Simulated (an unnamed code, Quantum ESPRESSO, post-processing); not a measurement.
# Charging F-SiC-H chair, 1 layer, part 3 of 4

Wanted: the capacitance of F-SiC-H chair, 1 layer by the effective screening medium.

Quantum ESPRESSO 7.5; plane-wave DFT, PBEsol, GBRV ultrasoft pseudopotentials; geometry by the unnamed code with PAW datasets.

So far. Step 3 (Ground state: charge -0.0247 e): Gauss's law asks for a slope of 180.95 q/A = -0.527 eV/Å in the gap; the run gives -0.527. Step 4 (SCF with pw.x: charge -0.0124 e): The electrode's potential over the Fermi level goes from 2.103 to 3.686 eV, the far face's from 1.485 to 1.280 eV.

## Step 5: SCF with pw.x

q2.in

```
&control
  prefix = 'q2'
  outdir = './out'
  pseudo_dir = './pseudo'
  calculation = 'scf'
  tprnfor = .true.
/
&system
  ibrav = 0
  nat = 4
  ntyp = 4
  ecutwfc = 40
  ecutrho = 200
  occupations = 'smearing'
  smearing = 'fd'
  degauss = 0.004
  assume_isolated = 'esm'
  esm_bc = 'bc3'
  tot_charge = 0.0
/
&electrons
  conv_thr = 1e-08
  mixing_beta = 0.4
  electron_maxstep = 120
  mixing_mode = 'local-TF'
  startingpot = 'file'
/
ATOMIC_SPECIES
  H   1.0080  h_pbesol_v1.4.uspp.F.UPF
  C   12.0110  c_pbesol_v1.2.uspp.F.UPF
  Si  28.0850  si_pbesol_v1.uspp.F.UPF
  F   18.9984  f_pbesol_v1.4.uspp.F.UPF
CELL_PARAMETERS angstrom
  3.12947730949298 0.00000000000000 0.00000000000000
  -1.56473865474649 2.71020685058790 -0.00000000000000
  0.00000000000000 -0.00000000000000 19.37333333330000
ATOMIC_POSITIONS crystal
  H   0.666666666667 0.333333333333 0.070600706770
  C   0.666666666667 0.333333333333 0.127757062061
  Si  0.333333333333 0.666666666667 0.156631087541
  F   0.333333333333 0.666666666667 0.239103353795
K_POINTS automatic
  24 24 1 0 0 0
```

The run is started by

```console
$ cp -r out/q1.save out/q2.save
$ OMP_NUM_THREADS=1 mpirun -n 2 pw.x -nk 2 -in q2.in > q2.out
```

The program printed:

```text
[banner, memory and clock lines left out]
Program PWSCF v.7.5 starts
[...]
Message from routine setup:
[...]
number of electrons       =        16.00
     number of Kohn-Sham states=           12
     kinetic-energy cutoff     =      40.0000  Ry
     charge density cutoff     =     200.0000  Ry
[...]
number of k points=    61  Fermi-Dirac smearing, width (Ry)=  0.0040
[...]
Dense  grid:    52887 G-vectors     FFT dimensions: (  27,  27, 180)
[...]
The initial density is read from file :
[...]
negative rho (up, down):  2.968E-04 0.000E+00
     Starting wfcs are   13 randomized atomic wfcs
[...]
negative rho (up, down):  2.021E-04 0.000E+00
[...]
estimated scf accuracy    <       0.00023863 Ry
[...]
negative rho (up, down):  1.097E-04 0.000E+00
[...]
estimated scf accuracy    <       0.00020198 Ry
[...]
negative rho (up, down):  3.148E-05 0.000E+00
[...]
estimated scf accuracy    <       0.00013619 Ry
[...]
negative rho (up, down):  3.562E-04 0.000E+00
[...]
estimated scf accuracy    <       0.00004834 Ry
[...]
negative rho (up, down):  3.246E-04 0.000E+00
[...]
estimated scf accuracy    <       0.00001067 Ry
[...]
negative rho (up, down):  3.178E-04 0.000E+00
[...]
estimated scf accuracy    <       0.00000623 Ry
[...]
negative rho (up, down):  4.063E-04 0.000E+00
[...]
estimated scf accuracy    <       0.00000195 Ry
[...]
negative rho (up, down):  5.264E-04 0.000E+00
[...]
estimated scf accuracy    <       0.00000130 Ry
[...]
negative rho (up, down):  5.911E-04 0.000E+00
[...]
estimated scf accuracy    <       0.00000042 Ry
[...]
negative rho (up, down):  5.803E-04 0.000E+00
[...]
estimated scf accuracy    <       0.00000031 Ry
[...]
negative rho (up, down):  5.964E-04 0.000E+00
[...]
estimated scf accuracy    <       0.00000011 Ry
[...]
negative rho (up, down):  5.831E-04 0.000E+00
[...]
estimated scf accuracy    <       0.00000005 Ry
[...]
negative rho (up, down):  5.830E-04 0.000E+00
[...]
estimated scf accuracy    <       0.00000003 Ry
[...]
negative rho (up, down):  5.806E-04 0.000E+00
[...]
the Fermi energy is    -7.0498 ev
!    total energy              =     -70.85898610 Ry
     estimated scf accuracy    <          8.4E-09 Ry
     smearing contrib. (-TS)   =      -0.00000000 Ry
     internal energy E=F+TS    =     -70.85898610 Ry
[...]
one-electron contribution =   -2244.37425728 Ry
     hartree contribution      =    1123.35078053 Ry
     xc contribution           =     -17.88846310 Ry
     ewald contribution        =    1068.05295375 Ry
     convergence has been achieved in  14 iterations
     negative rho (up, down):  5.806E-04 0.000E+00
[...]
Total force =     0.015289     Total SCF correction =     0.000341
[...]
```

Numbers from this step:

- Fermi energy: -7.050 eV
- vacuum line at the lower end of the cell, over the Fermi level: 2.707 eV
- slope of the potential above: -2.11e-5 eV/Å
- vacuum line at the upper end of the cell, over the Fermi level: 7.050 eV

The run needed 14 iterations to bring the estimated error under 1e-08 Ry.

The electrode's potential over the Fermi level goes from 3.686 to 7.050 eV, the far face's from 1.280 to 2.707 eV. The neutral sheet has a gap, in which the smearing places the Fermi level.

## Step 6: SCF with pw.x: charge 0.0124 e

q3.in, as its differences from the input of step 5:

```diff
@@ -1,3 +1,3 @@
 &control
-  prefix = 'q2'
+  prefix = 'q3'
   outdir = './out'
@@ -18,3 +18,3 @@
   esm_bc = 'bc3'
-  tot_charge = 0.0
+  tot_charge = 0.0124
 /
```

The run is started by

```console
$ cp -r out/q2.save out/q3.save
$ OMP_NUM_THREADS=1 mpirun -n 2 pw.x -nk 2 -in q3.in > q3.out
```

The program printed:

```text
[banner, memory and clock lines left out]
Program PWSCF v.7.5 starts
[...]
Message from routine setup:
[...]
number of electrons       =        15.99
     number of Kohn-Sham states=           12
     kinetic-energy cutoff     =      40.0000  Ry
     charge density cutoff     =     200.0000  Ry
[...]
number of k points=    61  Fermi-Dirac smearing, width (Ry)=  0.0040
[...]
Dense  grid:    52887 G-vectors     FFT dimensions: (  27,  27, 180)
[...]
The initial density is read from file :
[...]
negative rho (up, down):  5.801E-04 0.000E+00
     Starting wfcs are   13 randomized atomic wfcs
[...]
negative rho (up, down):  5.454E-04 0.000E+00
[...]
estimated scf accuracy    <       0.00016694 Ry
[...]
negative rho (up, down):  4.856E-04 0.000E+00
[...]
estimated scf accuracy    <       0.00012114 Ry
[...]
negative rho (up, down):  4.591E-04 0.000E+00
[...]
estimated scf accuracy    <       0.00003082 Ry
[...]
negative rho (up, down):  4.516E-04 0.000E+00
[...]
estimated scf accuracy    <       0.00000441 Ry
[...]
negative rho (up, down):  4.813E-04 0.000E+00
[...]
estimated scf accuracy    <       0.00000330 Ry
[...]
negative rho (up, down):  4.955E-04 0.000E+00
[...]
estimated scf accuracy    <       0.00000263 Ry
[...]
negative rho (up, down):  5.006E-04 0.000E+00
[...]
estimated scf accuracy    <       0.00000172 Ry
[...]
negative rho (up, down):  5.307E-04 0.000E+00
[...]
estimated scf accuracy    <       0.00000039 Ry
[...]
negative rho (up, down):  5.422E-04 0.000E+00
[...]
estimated scf accuracy    <       0.00000006 Ry
[...]
negative rho (up, down):  5.612E-04 0.000E+00
[...]
estimated scf accuracy    <       0.00000006 Ry
[...]
negative rho (up, down):  5.706E-04 0.000E+00
[...]
estimated scf accuracy    <       0.00000002 Ry
[...]
negative rho (up, down):  5.833E-04 0.000E+00
[...]
the Fermi energy is   -10.0520 ev
!    total energy              =     -70.85051495 Ry
     estimated scf accuracy    <          4.8E-09 Ry
     smearing contrib. (-TS)   =      -0.00013760 Ry
     internal energy E=F+TS    =     -70.85037735 Ry
[...]
one-electron contribution =   -2242.81995554 Ry
     hartree contribution      =    1121.79381946 Ry
     xc contribution           =     -17.87719502 Ry
     ewald contribution        =    1068.05295375 Ry
     convergence has been achieved in  12 iterations
     negative rho (up, down):  5.833E-04 0.000E+00
[...]
Total force =     0.017692     Total SCF correction =     0.000337
[...]
```

This step gave:

```
Fermi energy                                                   : -10.05 eV
vacuum line at the lower end of the cell, over the Fermi level : 4.320 eV
slope of the potential above                                   : 0.2645 eV/Å
vacuum line at the upper end of the cell, over the Fermi level : 10.05 eV
```

The electrode's potential over the Fermi level goes from 7.050 to 10.052 eV, the far face's from 2.707 to 4.320 eV. The neutral sheet has a gap, in which the smearing places the Fermi level.

## Step 7: Self-consistent run: charge 0.0247 e

q4.in, as its differences from the input of step 6:

```diff
@@ -1,3 +1,3 @@
 &control
-  prefix = 'q3'
+  prefix = 'q4'
   outdir = './out'
@@ -18,3 +18,3 @@
   esm_bc = 'bc3'
-  tot_charge = 0.0124
+  tot_charge = 0.0247
 /
```

The run is started by

```console
$ cp -r out/q3.save out/q4.save
$ OMP_NUM_THREADS=1 mpirun -n 2 pw.x -nk 2 -in q4.in > q4.out
```

The program printed:

```text
[banner, memory and clock lines left out]
Program PWSCF v.7.5 starts
[...]
Message from routine setup:
[...]
number of electrons       =        15.98
     number of Kohn-Sham states=           12
     kinetic-energy cutoff     =      40.0000  Ry
     charge density cutoff     =     200.0000  Ry
[...]
number of k points=    61  Fermi-Dirac smearing, width (Ry)=  0.0040
[...]
Dense  grid:    52887 G-vectors     FFT dimensions: (  27,  27, 180)
[...]
The initial density is read from file :
[...]
negative rho (up, down):  5.828E-04 0.000E+00
     Starting wfcs are   13 randomized atomic wfcs
[...]
negative rho (up, down):  5.512E-04 0.000E+00
[...]
estimated scf accuracy    <       0.00017249 Ry
[...]
negative rho (up, down):  4.927E-04 0.000E+00
[...]
estimated scf accuracy    <       0.00012473 Ry
[...]
negative rho (up, down):  4.615E-04 0.000E+00
[...]
estimated scf accuracy    <       0.00002820 Ry
[...]
negative rho (up, down):  4.564E-04 0.000E+00
[...]
estimated scf accuracy    <       0.00000374 Ry
[...]
negative rho (up, down):  4.836E-04 0.000E+00
[...]
estimated scf accuracy    <       0.00000263 Ry
[...]
negative rho (up, down):  4.971E-04 0.000E+00
[...]
estimated scf accuracy    <       0.00000160 Ry
[...]
negative rho (up, down):  5.016E-04 0.000E+00
[...]
estimated scf accuracy    <       0.00000105 Ry
[...]
negative rho (up, down):  5.356E-04 0.000E+00
[...]
estimated scf accuracy    <       0.00000026 Ry
[...]
negative rho (up, down):  5.462E-04 0.000E+00
[...]
estimated scf accuracy    <       0.00000007 Ry
[...]
negative rho (up, down):  5.671E-04 0.000E+00
[...]
estimated scf accuracy    <       0.00000005 Ry
[...]
negative rho (up, down):  5.858E-04 0.000E+00
[...]
the Fermi energy is   -11.4857 ev
!    total energy              =     -70.84077662 Ry
     estimated scf accuracy    <          9.4E-09 Ry
     smearing contrib. (-TS)   =      -0.00021032 Ry
     internal energy E=F+TS    =     -70.84056630 Ry
[...]
one-electron contribution =   -2241.27868293 Ry
     hartree contribution      =    1120.25115452 Ry
     xc contribution           =     -17.86599163 Ry
     ewald contribution        =    1068.05295375 Ry
     convergence has been achieved in  11 iterations
     negative rho (up, down):  5.858E-04 0.000E+00
[...]
Total force =     0.024024     Total SCF correction =     0.000600
[...]
```

This step gave:

- Fermi energy: -11.49 eV
- vacuum line at the lower end of the cell, over the Fermi level: 4.379 eV
- slope of the potential above: 0.5269 eV/Å
- vacuum line at the upper end of the cell, over the Fermi level: 11.49 eV

The electrode's potential over the Fermi level goes from 10.052 to 11.486 eV, the far face's from 4.320 to 4.379 eV.

## Step 8: Self-consistent run: charge 0.0495 e

q5.in, as its differences from the input of step 7:

```diff
@@ -1,3 +1,3 @@
 &control
-  prefix = 'q4'
+  prefix = 'q5'
   outdir = './out'
@@ -18,3 +18,3 @@
   esm_bc = 'bc3'
-  tot_charge = 0.0247
+  tot_charge = 0.0495
 /
```

The run is started by

```console
$ cp -r out/q4.save out/q5.save
$ OMP_NUM_THREADS=1 mpirun -n 2 pw.x -nk 2 -in q5.in > q5.out
```

The program printed:

```text
[banner, memory and clock lines left out]
Program PWSCF v.7.5 starts
[...]
Message from routine setup:
[...]
number of electrons       =        15.95
     number of Kohn-Sham states=           12
     kinetic-energy cutoff     =      40.0000  Ry
     charge density cutoff     =     200.0000  Ry
[...]
number of k points=    61  Fermi-Dirac smearing, width (Ry)=  0.0040
[...]
Dense  grid:    52887 G-vectors     FFT dimensions: (  27,  27, 180)
[...]
The initial density is read from file :
[...]
negative rho (up, down):  5.848E-04 0.000E+00
     Starting wfcs are   13 randomized atomic wfcs
[...]
negative rho (up, down):  5.356E-04 0.000E+00
[...]
estimated scf accuracy    <       0.00067947 Ry
[...]
negative rho (up, down):  5.489E-04 0.000E+00
[...]
estimated scf accuracy    <       0.00048802 Ry
[...]
negative rho (up, down):  5.176E-04 0.000E+00
[...]
estimated scf accuracy    <       0.00010942 Ry
[...]
negative rho (up, down):  4.208E-04 0.000E+00
[...]
estimated scf accuracy    <       0.00004796 Ry
[...]
negative rho (up, down):  3.866E-04 0.000E+00
[...]
estimated scf accuracy    <       0.00000856 Ry
[...]
negative rho (up, down):  3.872E-04 0.000E+00
[...]
estimated scf accuracy    <       0.00000387 Ry
[...]
negative rho (up, down):  4.034E-04 0.000E+00
[...]
estimated scf accuracy    <       0.00000180 Ry
[...]
negative rho (up, down):  4.846E-04 0.000E+00
[...]
estimated scf accuracy    <       0.00000078 Ry
[...]
negative rho (up, down):  5.306E-04 0.000E+00
[...]
estimated scf accuracy    <       0.00000032 Ry
[...]
negative rho (up, down):  5.721E-04 0.000E+00
[...]
estimated scf accuracy    <       0.00000010 Ry
[...]
negative rho (up, down):  5.684E-04 0.000E+00
[...]
estimated scf accuracy    <       0.00000010 Ry
[...]
negative rho (up, down):  5.802E-04 0.000E+00
[...]
estimated scf accuracy    <       0.00000005 Ry
[...]
negative rho (up, down):  5.900E-04 0.000E+00
[...]
the Fermi energy is   -14.3380 ev
!    total energy              =     -70.81723565 Ry
     estimated scf accuracy    <          2.8E-09 Ry
     smearing contrib. (-TS)   =      -0.00030090 Ry
     internal energy E=F+TS    =     -70.81693474 Ry
[...]
one-electron contribution =   -2238.16958240 Ry
     hartree contribution      =    1117.14267073 Ry
     xc contribution           =     -17.84297682 Ry
     ewald contribution        =    1068.05295375 Ry
     convergence has been achieved in  13 iterations
     negative rho (up, down):  5.900E-04 0.000E+00
[...]
Total force =     0.040440     Total SCF correction =     0.000131
[...]
```

This step gave:

- Fermi energy: -14.34 eV
- vacuum line at the lower end of the cell, over the Fermi level: 4.464 eV
- slope of the potential above: 1.056 eV/Å
- vacuum line at the upper end of the cell, over the Fermi level: 14.34 eV

The electrode's potential over the Fermi level goes from 11.486 to 14.338 eV, the far face's from 4.379 to 4.464 eV.

Gauss's law asks for a slope of 180.95 q/A = 1.056 eV/Å in the gap; the run gives 1.056.

Each curve counts from the Fermi level of its own run.

The runs together. Potential energy against z:

```csv
z (Å),potential at -0.0247 e (eV),potential at -0.0124 e (eV),potential at 0 e (eV),potential at 0.0124 e (eV),potential at 0.0247 e (eV),potential at 0.0495 e (eV)
-9,1.48,1.28,2.71,4.32,4.38,4.46
-8,1.48,1.28,2.71,4.32,4.38,4.46
-7,1.48,1.28,2.71,4.32,4.38,4.46
-6,1.48,1.28,2.71,4.32,4.38,4.46
-5,1.48,1.27,2.71,4.32,4.38,4.46
-4,1.47,1.27,2.71,4.32,4.38,4.46
-3,1.44,1.25,2.71,4.32,4.38,4.46
-2,1.38,1.21,2.71,4.32,4.38,4.46
-1,1.26,1.13,2.71,4.32,4.38,4.46
0,0.985,0.953,2.66,4.28,4.34,4.42
1,-0.480,-0.364,1.51,3.12,3.18,3.26
2,-5.44,-5.24,-3.28,-1.68,-1.63,-1.58
3,-17.4,-17.1,-15.2,-13.5,-13.5,-13.4
4,-2.27,-1.96,0.119,1.83,1.98,2.25
5,-0.568,-0.155,2.03,3.84,4.10,4.58
6,3.98,4.60,6.99,9.02,9.49,10.4
7,3.52,4.40,7.05,9.34,10.1,11.5
8,2.99,4.13,7.05,9.61,10.6,12.6
9,2.46,3.87,7.05,9.87,11.1,13.6
```

## Step 9: Potential against charge, and the capacitance

The electrode's potential less the Fermi level by charge of the slab:

```csv
charge of the slab (1e13 e/cm²),electrode's potential less the Fermi level (eV)
-2.91,2.10
-1.46,3.69
0.00,7.05
1.46,10.1
2.91,11.5
5.84,14.3
```

Slopes between neighbouring charges; a slope that includes zero charge spans the gap. Table of differential capacitance by charge of the slab:

```csv
charge of the slab (1e13 e/cm²),differential capacitance (μF/cm²)
-2.19,1.47
-0.73,0.696
0.73,0.780
2.19,1.62
4.37,1.64
```

[end of part 3 of 4]

[Logs are printed without paths, hosts, clocks, repeated set-up lines and the standing remarks that a program may print on its own settings, such as how far it seeks lower states.]

[Hosts, paths, dates, database ids (printed as entryN), source tags and the programs' standing remarks are cut or masked in the printed files.]

[Maps of the electrostatic potential energy from the unnamed code leave out the sawtooth potential of an applied field or a dipole correction, so their vacuum need not be flat; planar profiles and work functions include it.]
